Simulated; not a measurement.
# 6 guesses for La3O and where they end

Method: DFT PBE, scalar-relativistic, plane waves, PAW. Settings: cutoff 420 eV, Γ-centred meshes spaced at most about 0.3 Å⁻¹, and about 0.25 Å⁻¹ or finer for metals (2π included), Gaussian smearing. No spin polarisation in the final relaxations.

Each guess was relaxed in cell and atoms at zero pressure, within the symmetry of its start. Temperature and zero-point effects are left out. Coordination counts La atoms around O (those within 1.25 times the shortest such distance or 1.15 times the sum of covalent radii; a plus sign parts nearer from farther groups; the shortest distance is added where it is long for a bond).

```csv
guess,made from,start group,V start (Å³/atom),end group,V end (Å³/atom),coordination at the end,gap on mesh (eV),E over the lowest end (meV/atom)
1,random cell,Fm-3m,24.3,Fm-3m (BiF3 (D0_3)),24.2,O 8+6,0,1339
2,K3N type,P6_3/mcm,34.0,P6_3/mcm,28.9,O 6,0,0
3,CaTl3 type,Pm-3m,23.7,?,?,?,?,?
4,random cell,P6/mmm,25.5,P6/mmm,26.7,O 12 from 3.5 Å,0,1489
5,GeMo3 type,Pm-3n,21.0,Pm-3n,27.1,O 12 from 3.4 Å,0,1232
6,Sb3Au type,Im-3m,26.0,Im-3m,25.1,O 6,0,1046
```

Guess 3 as it starts:

```
La O
1.0
     4.55873    0.00000    0.00000
     0.00000    4.55873    0.00000
     0.00000    0.00000    4.55873
La O
3 1
Direct
  0.00000 0.50000 0.50000
  0.50000 0.50000 0.00000
  0.50000 0.00000 0.50000
  0.00000 0.00000 0.00000
```

Q: Fill in the missing row: what does this guess relax into, and where does it rank?

A: It ends in space group Pm-3m (No. 221), with a = 4.607 Å, 24.4 Å³/atom and no gap. It lies 1.14 eV/atom over the lowest end, above guess 6 and below guess 5. Counting La atoms around O, this end has O 12 from 3.3 Å and the lowest (guess 2) has O 6.

```yaml
crystal:
  lattice:
    - [4.60715, 0.00000, 0.00000]
    - [0.00000, 4.60715, 0.00000]
    - [0.00000, 0.00000, 4.60715]
  atoms:
    - { symbol: La, position: [0.00000, 0.50000, 0.50000] }
    - { symbol: La, position: [0.50000, 0.50000, 0.00000] }
    - { symbol: La, position: [0.50000, 0.00000, 0.50000] }
    - { symbol: O, position: [0.00000, 0.00000, 0.00000] }
```

Energies over the elements count from the elements' standard structures at the same level (O₂ as a molecule), with no fitted energy shifts.

Q: Is the lowest end bound against the elements?

A: Yes: its formation energy is −1.28 eV/atom. Whether it is stable depends on the other phases of the system, which aren't compared here.

In Im-3m, Pm-3m, Fm-3m, P6/mmm an odd number of electrons in the primitive cell allows no gap without spin; a larger cell or a magnetic state could open one. A magnetic state wasn't ruled out in cells without spin, among them Im-3m, Pm-3m, Pm-3n, Fm-3m, P6/mmm. Cells relaxed within their symmetry can be saddle points. A lower structure may well exist outside this small set. Some structure types and database cells were kept out of the candidates from the start, so a known form may be missing.

Run times: 6 of the runs behind this (PBE cell relaxation; inputs of 4 to 8 atoms) took 26 s to 2.2 min of wall time each (median 43 s), on one thread of Intel Xeon 6975P-C (Granite Rapids). Launch command: `dft run input.yaml --threads 1 --pin off --max-ram 2560MiB --backend cpu --events-out ev --progress --plain --runs-dir out`. The hosts were shared, so the times are rough. The program was a development build.
